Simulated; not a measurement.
**LuN: a single-point run**

The task is a single-point run on LuN. The structure is shown as the input types it.

Computed with an electronic-structure code (density functional or hybrid calculation with the settings of its input, plane waves (as first typed), unless a step's input says otherwise).

3 further runs of the same task are left out: 3 that didn't finish.

## Step 1: The starting structure

The structure is cubic, space group Fm-3m (No. 225). The conventional cell has a = 4.738 Å, b = 4.738 Å, c = 4.738 Å, α = 90.00°, β = 90.00°, γ = 90.00°. Lu (site symmetry m-3m) has 6 N at 2.37 Å as nearest neighbours. N (site symmetry m-3m) is surrounded by 6 Lu at 2.37 Å.

Coordinates:

```cif
data_structure
_symmetry_space_group_name_H-M 'Fm-3m'
_symmetry_Int_Tables_number 225
_cell_length_a 4.7378
_cell_length_b 4.7378
_cell_length_c 4.7378
_cell_angle_alpha 90.000
_cell_angle_beta 90.000
_cell_angle_gamma 90.000
_cell_volume 106.35
loop_
_atom_site_label
_atom_site_type_symbol
_atom_site_symmetry_multiplicity
_atom_site_Wyckoff_symbol
_atom_site_fract_x
_atom_site_fract_y
_atom_site_fract_z
_atom_site_occupancy
Lu1 Lu 4 a 0.00000 0.00000 0.00000 1
N1 N 4 b 0.50000 0.00000 0.00000 1
```

## Step 2: The calculation

input.yaml reads:

```yaml
crystal:
  lattice:
    - [0.0, 2.3689064019, 2.3689064019]
    - [2.3689064019, 0.0, 2.3689064019]
    - [2.3689064019, 2.3689064019, 0.0]
  atoms:
    - { symbol: Lu, position: [0.0, 0.0, 0.0] }
    - { symbol: "N", position: [0.5, 0.5, 0.5] }
kpoints:
  mp_grid: { grid: [1, 1, 1] }
hamiltonian:
  xc: pbe
scf:
  occupations: { method: fermi_dirac, width: 0.02 }
  n_extra_bands: 4
output:
  forces: true
  stress: true
  eigenvalues: true
```

Started as:

```console
$ dft run input.yaml --threads 4 --pin off --max-ram 3686MiB --backend cpu --events-out ev --progress --plain --runs-dir out
```

Q: Will this input give a usable result? If not, why, and what should change?

This run ends as converged, with warnings (stability check not made). It gives a pressure of 84 GPa, which is large; a structure far from rest gives such values too, whatever the setting.

Look at the input: kpoints.mp_grid.grid is [1, 1, 1]. Band dispersion is ignored when only one k-point is used.

To check: set kpoints.mp_grid.grid to [6, 6, 6].

Time and hardware: of two timed runs behind this (inputs of 2 atoms), the shorter took 0.41 s of wall time and the longer 0.84 s, on 4 threads (processor not recorded). For example: PBE single point, 0.41 s. The program was a development build.
